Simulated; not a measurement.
A relaxed cell of CuSn3 is given with its symmetry left out. The cell was found from a structure generator's guess, not taken from experiment.

Computed with DFT PBE, scalar-relativistic, plane waves, PAW. Cutoff 420 eV, Γ-centred mesh, Gaussian smearing, no spin polarisation.

```
Cu Sn
1.0
     4.64209    0.00000    0.00000
     0.00000    4.64209    0.00000
     0.00000    0.00000    4.44702
Cu Sn
1 3
Direct
  0.50000 0.50000 0.50000
  0.50000 0.00000 0.00000
  0.00000 0.00000 0.50000
  0.00000 0.50000 0.00000
```

Energies over the elements count from the elements' standard structures at the same level, with no fitted energy shifts. The references include grey tin.

Question: What space group does it have?

Answer: P4/mmm (No. 123), with Cu and Sn ordered on fcc sites. Conventional cell: a = 4.642 Å, c = 4.447 Å. Around Cu lie 12 Sn at 3.21–3.28 Å; Sn on a site of symmetry mmm has 4 Cu at 3.21 Å and 8 Sn at 3.21–3.28 Å; around Sn on a site of symmetry 4/mmm lie 8 Sn at 3.21 Å and 4 Cu at 3.28 Å.

Question: How far does it lie from the elements in energy?

Answer: +0.23 eV/atom. A positive value: parting into the elements would lower its energy.

Question: Is it a metal?

Answer: Yes, bands cross the Fermi level on the 10×10×10 mesh.

The last run used a 10×10×10 mesh for its 4-atom cell and Gaussian smearing of 0.10 eV. Symmetry constrained the relaxation, so the result can be a saddle point. Another cell of CuSn3 relaxed alike, in P4/mmm, lies 124 meV/atom lower, so this cell isn't the stable form at this level.

Wall times with 4 atoms in the input, where recorded: PBE single point, 3.2 s; PBE cell relaxation (2 runs), 1.8 to 5.2 min each. They ran on one thread of Intel Xeon at 2.7 GHz. Launch command: `dft run input.yaml --threads 1 --pin off --max-ram 2560MiB --backend cpu --events-out ev --progress --plain --runs-dir out`. Each time covers all that its run computed. The hosts were shared, so the times are rough. The program was a development build.
